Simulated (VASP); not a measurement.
# GeP3 (R-3m) in VASP: further runs, part 2 of 2

VASP 6.6.1. Earlier steps stand in the parts before.

## (3) Relaxation of cell and atoms, PBE

This run uses another cell than the first one, of 18.43 Å³/atom, 0.996 times its volume.

INCAR reads:

```
PREC = Accurate
ENCUT = 520
EDIFF = 1E-7
ISMEAR = 0
SIGMA = 0.1
LREAL = False
LASPH = True
NELM = 120
ALGO = Normal
ISIF = 3
LWAVE = False
LCHARG = False
GGA = PE
IBRION = 2
NSW = 60
EDIFFG = -0.005
POTIM = 0.3
KPAR = 4
```

KPOINTS reads:

```
Automatic mesh
0
Gamma
  6 6 6
```

POSCAR reads:

```
GeP3                                    
1.0
    3.5428308551      2.0454543485      3.3906281399
   -3.5428308551      2.0454543485      3.3906281399
    0.0000000000     -4.0909086970      3.3906281399
  Ge              P             
     2     6
Direct
     0.7619718580157561    0.7619718580157561    0.7619718580157561
     0.2380281419842438    0.2380281419842438    0.2380281419842438
     0.2880152380225314    0.2880152380225314    0.7650960462220787
     0.2349039537779224    0.7119847619774674    0.7119847619774685
     0.7650960462220776    0.2880152380225324    0.2880152380225314
     0.7119847619774685    0.7119847619774685    0.2349039537779213
     0.7119847619774674    0.2349039537779224    0.7119847619774685
     0.2880152380225324    0.7650960462220776    0.2880152380225314
```

Potentials or basis: VASP PAW PBE potentials, release 64 (Ge_d, P).

Started as:

```bash
$ cat potpaw_PBE.64/Ge_d/POTCAR potpaw_PBE.64/P/POTCAR > POTCAR
$ mpirun -np 4 vasp_std > vasp.out
```

OUTCAR:

```text
PREC = Accurate
   ENCUT = 520
   EDIFF = 1E-7
   ISMEAR = 0
   LREAL = False
   LASPH = True
   NELM = 120
   ISIF = 3
   GGA = PE
   IBRION = 2
   NSW = 60
   EDIFFG = -0.005
   POTIM = 0.3

 ion  position               nearest neighbor table
   1  0.762  0.762  0.762-   4 2.49   7 2.49   6 2.49   7 2.89   4 2.89   6 2.89
   2  0.238  0.238  0.238-   5 2.49   8 2.49   3 2.49   8 2.89   5 2.89   3 2.89
   3  0.288  0.288  0.765-   4 2.23   7 2.23   2 2.49   2 2.89
   4  0.235  0.712  0.712-   3 2.23   8 2.23   1 2.49   1 2.89
   5  0.765  0.288  0.288-   6 2.23   7 2.23   2 2.49   2 2.89
   6  0.712  0.712  0.235-   5 2.23   8 2.23   1 2.49   1 2.89
   7  0.712  0.235  0.712-   3 2.23   5 2.23   1 2.49   1 2.89
   8  0.288  0.765  0.288-   6 2.23   4 2.23   2 2.49   2 2.89

  LATTYP: Found a trigonal (rhomboedric) cell.
 ALAT       =     5.3133692835
 COS(alpha) =     0.1108176555

  Lattice vectors:

 A1 = (   3.5428308551,   2.0454543485,   3.3906281399)
 A2 = (  -3.5428308551,   2.0454543485,   3.3906281399)
 A3 = (   0.0000000000,  -4.0909086970,   3.3906281399)

Analysis of symmetry for initial positions (statically):
=====================================================================
 Subroutine PRICEL returns:
 Original cell was already a primitive cell.

 Routine SETGRP: Setting up the symmetry group for a
 trigonal (rhombohedral) supercell.

 Subroutine GETGRP returns: Found 12 space group operations
 (whereof 12 operations were pure point group operations)
 out of a pool of 12 trial point group operations.

The static configuration has the point symmetry D_3d.

Analysis of symmetry for dynamics (positions and initial velocities):
=====================================================================
 Subroutine PRICEL returns:
 Original cell was already a primitive cell.

 Routine SETGRP: Setting up the symmetry group for a
 trigonal (rhombohedral) supercell.

 Subroutine GETGRP returns: Found 12 space group operations
 (whereof 12 operations were pure point group operations)
 out of a pool of 12 trial point group operations.

The dynamic configuration has the point symmetry D_3d.

 Subroutine INISYM returns: Found 12 space group operations
 (whereof 12 operations are pure point group operations),
 and found     1 'primitive' translations

----------------------------------------------------------------------------------------

                                     Primitive cell

  volume of cell :     147.4252

  direct lattice vectors                    reciprocal lattice vectors
     3.542830855  2.045454348  3.390628140     0.141130079  0.081481489  0.098310201
    -3.542830855  2.045454348  3.390628140    -0.141130079  0.081481489  0.098310201
[... 144 lines left out ...]
  ---------------------------------------------------
  free energy    TOTEN  =       -41.32644834 eV

  energy without entropy =      -41.31439134  energy(sigma->0) =      -41.32041984

------------------------ aborting loop because EDIFF is reached ----------------------------------------

  FORCE on cell =-STRESS in cart. coord.  units (eV):
  Direction    XX          YY          ZZ          XY          YZ          ZX
  --------------------------------------------------------------------------------------
  -------------------------------------------------------------------------------------
  Total        0.0107492      0.0107492      0.0142809      0.0000000      0.0000000     -0.0000000
  in kB        0.1168200      0.1168200      0.1552012      0.0000000      0.0000000     -0.0000000
  external PRESSURE =       0.1296137 kB  Pullay stress =       0.0000000 kB

 VOLUME and BASIS-vectors are now :
 -----------------------------------------------------------------------------
  energy-cutoff  :      520.00
  volume of cell :      147.43
      direct lattice vectors                 reciprocal lattice vectors
     3.542830855  2.045454348  3.390628140     0.141130079  0.081481489  0.098310201
    -3.542830855  2.045454348  3.390628140    -0.141130079  0.081481489  0.098310201
     0.000000000 -4.090908697  3.390628140     0.000000000 -0.162962979  0.098310201

 POSITION                                       TOTAL-FORCE (eV/Angst)
 -----------------------------------------------------------------------------------
      0.00000      0.00000      7.75069         0.000000     -0.000000     -0.002715
      0.00000      0.00000      2.42119         0.000000     -0.000000      0.002715
      0.00000     -1.95169      4.54726         0.000000     -0.003721      0.004136
     -1.69022     -0.97585      5.62462        -0.003223     -0.001861     -0.004136
      1.69022      0.97585      4.54726         0.003223      0.001861      0.004136
      0.00000      1.95169      5.62462         0.000000      0.003721     -0.004136
      1.69022     -0.97585      5.62462         0.003223     -0.001861     -0.004136
     -1.69022      0.97585      4.54726        -0.003223      0.001861      0.004136
 -----------------------------------------------------------------------------------
    total drift:                                0.000000     -0.000000      0.000000

  FREE ENERGIE OF THE ION-ELECTRON SYSTEM (eV)
  ---------------------------------------------------
  free  energy   TOTEN  =       -41.3264483445 eV

  energy  without entropy=      -41.3143913377  energy(sigma->0) =      -41.32041984

--------------------------------------- Ionic step        2  -------------------------------------------

 number of electron      58.0000051 magnetization

 Free energy of the ion-electron system (eV)
  ---------------------------------------------------
  ext. energy  EPLUGINS =         0.00000000
  ---------------------------------------------------
  free energy    TOTEN  =       -41.32645457 eV

  energy without entropy =      -41.31440842  energy(sigma->0) =      -41.32043150

 E-fermi :   6.8576     XC(G=0): -10.3755

 val. band max:        6.8518940844   @ k =  -0.1667   0.3333   0.1667
 cond. band min:       6.8772257722   @ k =   0.1667   0.1667   0.1667
 fundamental gap:      0.0253316879
 Fermi energy:         6.8575533895

 k-point     1 :       0.0000    0.0000    0.0000
  band No.  band energies     occupation
      1     -17.9693      2.00000
      2     -17.9693      2.00000
      3     -17.9671      2.00000
      4     -17.9671      2.00000
      5     -17.9532      2.00000
      6     -17.9529      2.00000
[... 877 lines left out ...]
     33       8.7483      0.00000
     34       9.0636      0.00000

 [... further k-points ...]

------------------------ aborting loop because EDIFF is reached ----------------------------------------

  FORCE on cell =-STRESS in cart. coord.  units (eV):
  Direction    XX          YY          ZZ          XY          YZ          ZX
  --------------------------------------------------------------------------------------
  -------------------------------------------------------------------------------------
  Total       -0.0011541     -0.0011541      0.0121589      0.0000000      0.0000000     -0.0000000
  in kB       -0.0125410     -0.0125410      0.1321230      0.0000000      0.0000000     -0.0000000
  external PRESSURE =       0.0356804 kB  Pullay stress =       0.0000000 kB

 VOLUME and BASIS-vectors are now :
 -----------------------------------------------------------------------------
  energy-cutoff  :      520.00
  volume of cell :      147.44
      direct lattice vectors                 reciprocal lattice vectors
     3.542968646  2.045533902  3.390803338     0.141124591  0.081478320  0.098305121
    -3.542968646  2.045533902  3.390803338    -0.141124591  0.081478320  0.098305121
     0.000000000 -4.091067804  3.390803338     0.000000000 -0.162956641  0.098305121

 POSITION                                       TOTAL-FORCE (eV/Angst)
 -----------------------------------------------------------------------------------
      0.00000      0.00000      7.75101        -0.000000     -0.000000     -0.003125
      0.00000      0.00000      2.42140        -0.000000     -0.000000      0.003125
      0.00000     -1.95188      4.54762        -0.000000     -0.002537      0.003755
     -1.69038     -0.97594      5.62479        -0.002197     -0.001269     -0.003755
      1.69038      0.97594      4.54762         0.002197      0.001269      0.003755
      0.00000      1.95188      5.62479        -0.000000      0.002537     -0.003755
      1.69038     -0.97594      5.62479         0.002197     -0.001269     -0.003755
     -1.69038      0.97594      4.54762        -0.002197      0.001269      0.003755
 -----------------------------------------------------------------------------------
    total drift:                                0.000000     -0.000000      0.000000

  FREE ENERGIE OF THE ION-ELECTRON SYSTEM (eV)
  ---------------------------------------------------
  free  energy   TOTEN  =       -41.3264545677 eV

  energy  without entropy=      -41.3144084226  energy(sigma->0) =      -41.32043150

 reached required accuracy - stopping structural energy minimisation
```

Run time: 35 s. Hardware: 4 MPI ranks of AMD EPYC 9R45 (Zen 5), shared host; peak memory 0.3 GiB.

What came out:

```yaml
Free_energy: -41.3265 eV
Relaxed_volume: 18.43 Å³/atom
Relaxed_cell: a = 5.314 Å, b = 5.314 Å, c = 5.314 Å, α = 83.64°, β = 83.64°, γ = 83.64°
Space_group_after_relaxing_to_0.05_Å: R-3m (No. 166)
Energy_gained_by_relaxing: 0.0 meV/atom
Ionic_steps: 2
Pressure_after_relaxing: 0.0 GPa
Largest_force_after_relaxing: 0.005 eV/Å
Band_gap_on_the_k_mesh: none (metal or under the smearing width)
```

Forces on the atoms (eV/Å):
```
Ge   0.000  0.000 -0.003
Ge   0.000  0.000  0.003
P    0.000 -0.003  0.004
P   -0.002 -0.001 -0.004
P    0.002  0.001  0.004
P    0.000  0.003 -0.004
P    0.002 -0.001 -0.004
P   -0.002  0.001  0.004
```

Final structure:
```yaml
crystal:
  lattice:
    - [3.54297, 2.04553, 3.39080]
    - [-3.54297, 2.04553, 3.39080]
    - [0.00000, -4.09107, 3.39080]
  atoms:
    - { symbol: Ge, position: [0.76196, 0.76196, 0.76196] }
    - { symbol: Ge, position: [0.23804, 0.23804, 0.23804] }
    - { symbol: P, position: [0.28802, 0.28802, 0.76513] }
    - { symbol: P, position: [0.23487, 0.71198, 0.71198] }
    - { symbol: P, position: [0.76513, 0.28802, 0.28802] }
    - { symbol: P, position: [0.71198, 0.71198, 0.23487] }
    - { symbol: P, position: [0.71198, 0.23487, 0.71198] }
    - { symbol: P, position: [0.28802, 0.76513, 0.28802] }
```

Levels at points of the mesh, in eV from the Fermi level:
| k point | band 27 | band 28 | band 29 | band 30 | band 31 | band 32 |
| --- | --- | --- | --- | --- | --- | --- |
| (0.00, 0.00, 0.00) | -3.06 | -2.15 | -1.54 | -1.54 | 1.30 | 1.30 |
| (0.50, 0.00, 0.00) | -1.81 | -1.44 | -1.03 | 0.45 | 1.84 | 2.22 |
| (0.50, 0.50, 0.00) | -1.56 | -1.45 | 0.08 | 0.56 | 1.47 | 1.84 |
| (0.50, 0.50, 0.50) | -0.16 | -0.16 | 0.63 | 0.73 | 0.73 | 0.82 |
